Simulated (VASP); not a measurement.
Here is a VASP 6.6.1 calculation.

File INCAR:

```
ALGO     = Fast           # electronic algorithm
EDIFF    = 1E-4           # SCF threshold, eV
EDIFFG   = -0.08          # ionic threshold
ENCUT    = 520            # plane-wave cutoff, eV
GGA      = PE             # functional
IBRION   = 2              # ionic algorithm
ISIF     = 3              # what is computed and relaxed
ISMEAR   = 0              # smearing method
LASPH    = True           # aspherical terms in the spheres
LCHARG   = False          # write CHGCAR
LREAL    = False          # projectors in reciprocal space
LWAVE    = False          # write WAVECAR
NELM     = 60             # most SCF steps
NSW      = 24             # ionic steps
PREC     = Normal         # precision mode
SIGMA    = 0.15           # smearing width, eV
```

File KPOINTS:

```
k-points
0
Gamma
  5 5 5
```

Contents of POSCAR:

```
ZnGe2N2
1.0
   -1.9700567100      1.9700567100      4.6657253300
    1.9700567100     -1.9700567100      4.6657253300
    1.9700567100      1.9700567100     -4.6657253300
Zn Ge N
1 2 2
Direct
    0.0000000000      0.0000000000      0.0000000000
    0.7500000000      0.2500000000      0.5000000000
    0.2500000000      0.7500000000      0.5000000000
    0.3800000000      0.3800000000      0.0000000000
    0.6200000000      0.6200000000      0.0000000000
```

Potentials or basis: VASP PAW PBE potentials, release 64 (Zn, Ge_d, N).

Command:

```console
$ cat potpaw_PBE.64/Zn/POTCAR potpaw_PBE.64/Ge_d/POTCAR potpaw_PBE.64/N/POTCAR > POTCAR
$ mpirun -np 1 vasp_std > vasp.out
```

(1) Estimate the relaxed volume.

(2) Predict the band gap on the k mesh.

Results:

(1) 17.22 Å³/atom.

(2) none (metal or under the smearing width).

Caveat: the k mesh is coarse (spacing up to 0.45 Å⁻¹), so the values aren't converged; the volume moved by over 15 % at a fixed basis, so the end points are rough.

Cost: the PBE cell relaxation behind this (5 atoms in its input) needed 2.3 min of wall time on one MPI rank of Intel Xeon 6975P-C (Granite Rapids). The host was shared, so the time is rough.
